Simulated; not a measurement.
TiAl15As16 single point

input.yaml

```yaml
crystal:
  lattice:
    - [-5.6035154, 5.6035154, 5.6035154]
    - [5.6035154, -5.6035154, 5.6035154]
    - [5.6035154, 5.6035154, -5.6035154]
  atoms:
    - { symbol: Ti, position: [0.0, 0.0, 0.0], spin: 2.0 }
    - { symbol: Al, position: [0.0, 0.25, 0.75] }
    - { symbol: Al, position: [0.0, 0.5, 0.5] }
    - { symbol: Al, position: [0.0, 0.75, 0.25] }
    - { symbol: Al, position: [0.25, 0.0, 0.75] }
    - { symbol: Al, position: [0.25, 0.25, 0.5] }
    - { symbol: Al, position: [0.25, 0.5, 0.25] }
    - { symbol: Al, position: [0.25, 0.75, 0.0] }
    - { symbol: Al, position: [0.5, 0.0, 0.5] }
    - { symbol: Al, position: [0.5, 0.25, 0.25] }
    - { symbol: Al, position: [0.5, 0.5, 0.0] }
    - { symbol: Al, position: [0.5, 0.75, 0.75] }
    - { symbol: Al, position: [0.75, 0.0, 0.25] }
    - { symbol: Al, position: [0.75, 0.25, 0.0] }
    - { symbol: Al, position: [0.75, 0.5, 0.75] }
    - { symbol: Al, position: [0.75, 0.75, 0.5] }
    - { symbol: As, position: [0.25, 0.25, 0.25] }
    - { symbol: As, position: [0.25, 0.5, 0.0] }
    - { symbol: As, position: [0.25, 0.75, 0.75] }
    - { symbol: As, position: [0.25, 0.0, 0.5] }
    - { symbol: As, position: [0.5, 0.25, 0.0] }
    - { symbol: As, position: [0.5, 0.5, 0.75] }
    - { symbol: As, position: [0.5, 0.75, 0.5] }
    - { symbol: As, position: [0.5, 0.0, 0.25] }
    - { symbol: As, position: [0.75, 0.25, 0.75] }
    - { symbol: As, position: [0.75, 0.5, 0.5] }
    - { symbol: As, position: [0.75, 0.75, 0.25] }
    - { symbol: As, position: [0.75, 0.0, 0.0] }
    - { symbol: As, position: [0.0, 0.25, 0.5] }
    - { symbol: As, position: [0.0, 0.5, 0.25] }
    - { symbol: As, position: [0.0, 0.75, 0.0] }
    - { symbol: As, position: [0.0, 0.0, 0.75] }
kpoints:
  mp_grid: { grid: [3, 3, 3], shift: [0.0, 0.0, 0.0] }
magnetization:
  spin_polarized: true
scf:
  occupations: { method: fermi_dirac, width: 0.0499 }
  lower_state_search: "off"
  max_iter: 200
hamiltonian:
  pseudopotentials: { kind: paw }
  xc: pbe
  hubbard:
    projectors: all-electron-ortho-atomic
    sites: [{ species: Ti, l: d, u_eff: 2.63 }]
basis:
  ecutwfc: 420
  fft_grid_basis: typed
total_charge: -1
output:
  forces: true
  stress: true
  eigenvalues: true
  bader: true
  populations: true
  elf: true
  write_potential: true
  volumetric_format: npy
  dos:
    e_range: [-12, 8]
    de: 0.05
    projected: { site_lists: { Al: [Al], As: [As], Ti: [Ti] } }
checkpoint:
  read: saved_state
```

The saved state is an earlier solution for the same cell, perhaps on another mesh. Magnetic state (reached from a saved solution, and it need not be the lowest): Ti1 up.

Excerpt of what it printed:

```
SCF iter   1: F=—  Δρ=1.40e-3  dr2=1.40e-3  dr2_m=5.11e-3  M=2.000 μB ∫|m|=2.195 μB
SCF iter   2: F=—  Δρ=9.89e-4  dr2=5.66e-4  dr2_m=2.53e-3  M=2.000 μB ∫|m|=2.194 μB
SCF iter   3: F=—  Δρ=5.48e-4  dr2=8.37e-5  dr2_m=1.20e-3  M=2.000 μB ∫|m|=2.194 μB
SCF iter   4: F=—  Δρ=3.00e-4  dr2=1.49e-5  dr2_m=5.75e-4  M=2.000 μB ∫|m|=2.194 μB
SCF iter   5: F=—  Δρ=2.17e-4  dr2=3.22e-6  dr2_m=2.85e-4  M=2.000 μB ∫|m|=2.194 μB
SCF iter   6: F=—  Δρ=1.53e-4  dr2=2.65e-6  dr2_m=1.42e-4  M=2.000 μB ∫|m|=2.194 μB
SCF iter   7: F=—  Δρ=8.54e-6  dr2=1.59e-6  dr2_m=1.45e-7  M=2.000 μB ∫|m|=2.194 μB
SCF iter   8: F=—  Δρ=3.84e-6  dr2=2.59e-7  dr2_m=5.38e-8  M=2.000 μB ∫|m|=2.194 μB
SCF iter   9: F=-88264.2565 eV  Δρ=1.50e-6  dr2=6.33e-8  dr2_m=4.67e-9  M=2.000 μB ∫|m|=2.194 μB
SCF iter  10: F=-88264.2565 eV  Δρ=4.66e-7  dr2=9.41e-9  dr2_m=1.56e-10  M=2.000 μB ∫|m|=2.194 μB
Magnetization: 1.9997 μB (149.9998 up, 148.0002 down)
Absolute magnetization: 2.1908 μB (∫|ρ↑−ρ↓|, with the PAW one-centre terms)
Spin contamination: 0.0145 ħ² per cell (⟨S²⟩ above its minimum at these occupations)
Per-site moments (μB) at R_I (Å): [(1.3076, 1.0009), (0.0067, 1.0009), (0.0009, 1.0009), (0.0067, 1.0009), (0.0067, 1.0009), (0.0067, 1.0009), (0.0067, 1.0009), (0.0067, 1.0009), (0.0009, 1.0009), (0.0067, 1.0009), (0.0009, 1.0009), (0.0067, 1.0009), (0.0067, 1.0009), (0.0067, 1.0009), (0.0067, 1.0009), (0.0067, 1.0009), (-0.0109, 1.0009), (0.0008, 1.0009), (0.0008, 1.0009), (0.0008, 1.0009), (0.0008, 1.0009), (0.0008, 1.0009), (0.0008, 1.0009), (0.0008, 1.0009), (0.0008, 1.0009), (0.0008, 1.0009), (0.0008, 1.0009), (-0.0109, 1.0009), (0.0008, 1.0009), (0.0008, 1.0009), (-0.0109, 1.0009), (-0.0109, 1.0009)]
Free energy (F): -88264.2565 eV
Harris-Foulkes:  -88264.2565 eV  (|F-HF|=5.31e-9)
Internal energy: -88264.2560 eV  (E = F + TS)
E sigma→0 (E₀):  -88264.2562 eV
Entropy (-TS):   -0.0004 eV (-0.014 meV/atom)
Fermi energy:    7.9401 eV
--- Forces (eV/Å), atoms counted from 1 ---
  atom   1  Ti     0.0000     0.0000     0.0000
  atom   2  Al    -0.2157     0.0705    -0.0705
  atom   3  Al     0.0000     0.0000     0.0000
  atom   4  Al    -0.2157    -0.0705     0.0705
  atom   5  Al     0.0705    -0.2157    -0.0705
  atom   6  Al    -0.0705    -0.0705     0.2157
  atom   7  Al    -0.0705     0.2157    -0.0705
  atom   8  Al     0.0705    -0.0705    -0.2157
  atom   9  Al     0.0000     0.0000     0.0000
  atom  10  Al     0.2157    -0.0705    -0.0705
  atom  11  Al     0.0000     0.0000     0.0000
  atom  12  Al     0.2157     0.0705     0.0705
  atom  13  Al    -0.0705    -0.2157     0.0705
  atom  14  Al    -0.0705     0.0705    -0.2157
  atom  15  Al     0.0705     0.2157     0.0705
  atom  16  Al     0.0705     0.0705     0.2157
  atom  17  As     0.7485     0.7485     0.7485
  atom  18  As    -0.0303     0.0303     0.0844
  atom  19  As    -0.0844    -0.0303    -0.0303
  atom  20  As    -0.0303     0.0844     0.0303
  atom  21  As     0.0303    -0.0303     0.0844
  atom  22  As     0.0303     0.0303    -0.0844
  atom  23  As     0.0303    -0.0844     0.0303
  atom  24  As     0.0303     0.0844    -0.0303
  atom  25  As    -0.0303    -0.0844    -0.0303
  atom  26  As    -0.0844     0.0303     0.0303
  atom  27  As    -0.0303    -0.0303    -0.0844
  atom  28  As     0.7485    -0.7485    -0.7485
  atom  29  As     0.0844    -0.0303     0.0303
  atom  30  As     0.0844     0.0303    -0.0303
  atom  31  As    -0.7485     0.7485    -0.7485
  atom  32  As    -0.7485    -0.7485     0.7485
--- Stress (GPa, compression-positive) ---
        5.7114       0.0000       0.0000
        0.0000       5.7114       0.0000
        0.0000       0.0000       5.7114
  P = ⅓ Tr σ = 5.7114 GPa (57.114 kbar)
--- Löwdin populations: 32 sites ---
  site symbol       q [e]    m [muB]
     0     Ti     11.2777     1.8486
     1     Al      2.6395     0.0180
     2     Al      2.6306     0.0028
     3     Al      2.6395     0.0180
     4     Al      2.6395     0.0180
     5     Al      2.6395     0.0180
     6     Al      2.6395     0.0180
     7     Al      2.6395     0.0180
     8     Al      2.6306     0.0028
     9     Al      2.6395     0.0180
    10     Al      2.6306     0.0028
    11     Al      2.6395     0.0180
    12     Al      2.6395     0.0180
    13     Al      2.6395     0.0180
    14     Al      2.6395     0.0180
    15     Al      2.6395     0.0180
    16     As     15.4805    -0.0364
    17     As     15.3626     0.0016
    18     As     15.3626     0.0016
    19     As     15.3626     0.0016
    20     As     15.3626     0.0016
    21     As     15.3626     0.0016
    22     As     15.3626     0.0016
    23     As     15.3626     0.0016
    24     As     15.3626     0.0016
    25     As     15.3626     0.0016
    26     As     15.3626     0.0016
    27     As     15.4805    -0.0364
    28     As     15.3626     0.0016
    29     As     15.3626     0.0016
    30     As     15.4805    -0.0364
    31     As     15.4805    -0.0364
  spilling = 0.0030 (of n_electrons = 298.0000)
--- Bader charges: 32 sites ---
  site symbol  charge [e]  shift [e]    m [muB]
     0     Ti      1.2076     0.0004     1.5777
     1     Al      1.9905     0.0010     0.0072
     2     Al      1.9960     0.0010     0.0013
     3     Al      1.9905     0.0010     0.0072
     4     Al      1.9905     0.0010     0.0072
     5     Al      1.9905     0.0010     0.0072
     6     Al      1.9905     0.0010     0.0072
     7     Al      1.9905     0.0010     0.0072
     8     Al      1.9960     0.0010     0.0013
     9     Al      1.9905     0.0010     0.0072
    10     Al      1.9960     0.0010     0.0013
    11     Al      1.9905     0.0010     0.0072
    12     Al      1.9905     0.0010     0.0072
    13     Al      1.9905     0.0010     0.0072
    14     Al      1.9905     0.0010     0.0072
    15     Al      1.9905     0.0010     0.0072
    16     As     -1.9208     0.0007     0.0631
    17     As     -2.0332     0.0010     0.0066
    18     As     -2.0332     0.0010     0.0066
    19     As     -2.0332     0.0010     0.0066
    20     As     -2.0332     0.0010     0.0066
    21     As     -2.0332     0.0010     0.0066
    22     As     -2.0332     0.0010     0.0066
    23     As     -2.0332     0.0010     0.0066
    24     As     -2.0332     0.0010     0.0066
    25     As     -2.0332     0.0010     0.0066
    26     As     -2.0332     0.0010     0.0066
    27     As     -1.9208     0.0007     0.0631
    28     As     -2.0332     0.0010     0.0066
    29     As     -2.0332     0.0010     0.0066
    30     As     -1.9208     0.0007     0.0631
    31     As     -1.9208     0.0007     0.0631
```

Absolute energies hang on the potentials; compare differences alone.

Origin: a cell with a point defect, so it need not be a known compound. Caveats: charged cell with a uniform background.

Time and hardware: the run behind this (32 atoms in its input) took 3.2 min (wall time) on 4 threads (processor not recorded). The program was a development build.
